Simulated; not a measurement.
**TaTi5N6: a trial structure relaxed**

Where does this trial cell of TaTi5N6 go when cell and atoms are let free, and does the end survive a random kick?

Computed with an electronic-structure code (DFT PBE, scalar-relativistic, plane waves, PAW, unless a step's input says otherwise).

### 1 The system as given

It takes space group P4/mmm (No. 123, tetragonal). Conventional cell: a = 3.032 Å, b = 3.032 Å, c = 12.812 Å, α = 90.00°, β = 90.00°, γ = 90.00°. Around Ti (site symmetry 4/mmm) lie 6 N at 2.11 to 2.14 Å. Ti (site symmetry 4mm) has 6 N at 2.12 to 2.14 Å in its first shell of neighbours. Ti (site symmetry 4mm) has 6 N at 2.08 to 2.22 Å in its first shell of neighbours. Around Ta (site symmetry 4/mmm) lie 6 N at 2.14 to 2.17 Å. Around N (site symmetry 4mm) lie 6 Ti at 2.08 to 2.14 Å. Around N (site symmetry 4mm) lie 5 Ti at 2.12 to 2.14 Å and 1 Ta at 2.17 Å. N (site symmetry 4/mmm) is surrounded by 4 Ta at 2.14 Å and 2 Ti at 2.22 Å. N (site symmetry 4/mmm) has 6 Ti at 2.12 to 2.14 Å in its first shell of neighbours.

Structure file:

```
CELL_PARAMETERS angstrom
3.03178 0.00000 0.00000
0.00000 3.03178 0.00000
0.00000 0.00000 12.81230
ATOMIC_POSITIONS crystal
Ti 0.00000 0.00000 0.00000
Ti 0.50000 0.50000 0.16510
Ti 0.00000 0.00000 0.32695
Ti 0.00000 0.00000 0.67305
Ti 0.50000 0.50000 0.83490
Ta 0.50000 0.50000 0.50000
N 0.00000 0.00000 0.16446
N 0.50000 0.50000 0.33048
N 0.00000 0.00000 0.50000
N 0.50000 0.50000 0.66952
N 0.00000 0.00000 0.83554
N 0.50000 0.50000 0.00000
```

The start is the relaxed end of an invented cell (made as: elements ordered on the sites of the TiN type, Ti/Ta on Ti (P4/mmm, No. 123)), taken up again for a closer look.

### 2 Probe: one point on a coarse mesh

Contents of input.yaml:

```yaml
crystal:
  lattice:
    - [3.0317798, 0.0, 0.0]
    - [0.0, 3.0317798, 0.0]
    - [0.0, 0.0, 12.8123042]
  atoms:
    - { symbol: Ti, position: [0.0, 0.0, 0.0] }
    - { symbol: Ti, position: [0.5, 0.5, 0.165096] }
    - { symbol: Ti, position: [0.0, 0.0, 0.326949] }
    - { symbol: Ti, position: [0.0, 0.0, 0.673051] }
    - { symbol: Ti, position: [0.5, 0.5, 0.834904] }
    - { symbol: Ta, position: [0.5, 0.5, 0.5] }
    - { symbol: "N", position: [0.0, 0.0, 0.164456] }
    - { symbol: "N", position: [0.5, 0.5, 0.330483] }
    - { symbol: "N", position: [0.0, 0.0, 0.5] }
    - { symbol: "N", position: [0.5, 0.5, 0.669517] }
    - { symbol: "N", position: [0.0, 0.0, 0.835544] }
    - { symbol: "N", position: [0.5, 0.5, 0.0] }
basis:
  ecutwfc: 420
kpoints:
  mp_grid: { grid: [6, 6, 2] }
hamiltonian:
  xc: pbe
scf:
  occupations: { method: gaussian, width: 0.1 }
  lower_state_search: "off"
output:
  forces: true
  stress: true
  eigenvalues: true
```

The run is started by

```bash
dft run input.yaml --threads 4 --pin off --max-ram 8192MiB --backend cpu --events-out ev --progress --plain --runs-dir out
```

Further runs follow: spin check on a coarse mesh; relaxation on the finer mesh; reference for the kick test; random kick, then relaxation.

**Question.** What will these runs give? Wanted: conventional cell; volume; energy over the elements; gap on the mesh.

As calculated:

| quantity | value |
| --- | --- |
| symmetry at the end (tolerance 0.05 Å) | space group P4/mmm (No. 123) |
| conventional cell | a = 3.032 Å, b = 3.032 Å, c = 12.812 Å, α = 90.00°, β = 90.00°, γ = 90.00° |
| volume | 9.81 Å³/atom |
| energy over the elements (uncorrected; H, N, O, F and Cl as molecules) | -1.58 eV/atom |
| gap on the mesh | none (metal) |

The space group P4/mmm (No. 123) is kept, at nearly the size of the first guess. It lies below the elements, which doesn't yet make it stable: competing phases were not computed in this session. The kicked cell came back to the same energy, so the end is stable against the distortions that fit this cell and this draw; modes that don't fit the cell aren't tested. The runs treat Ta without spin-orbit coupling. A spin-polarised run here lost its starting moments, which speaks against magnetism, though one start doesn't rule it out. Other magnetic orders were not searched.

Wall times with 12 atoms in the input, where recorded: PBE single point (3 runs), 2.7 to 10 s each; PBE cell relaxation (2 runs), 20 to 87 s each. They ran on 4 threads of Intel Xeon Platinum 8259CL (Skylake/Cascade Lake). This isn't a like-for-like benchmark. The hosts were shared with other jobs. The program was a development build.
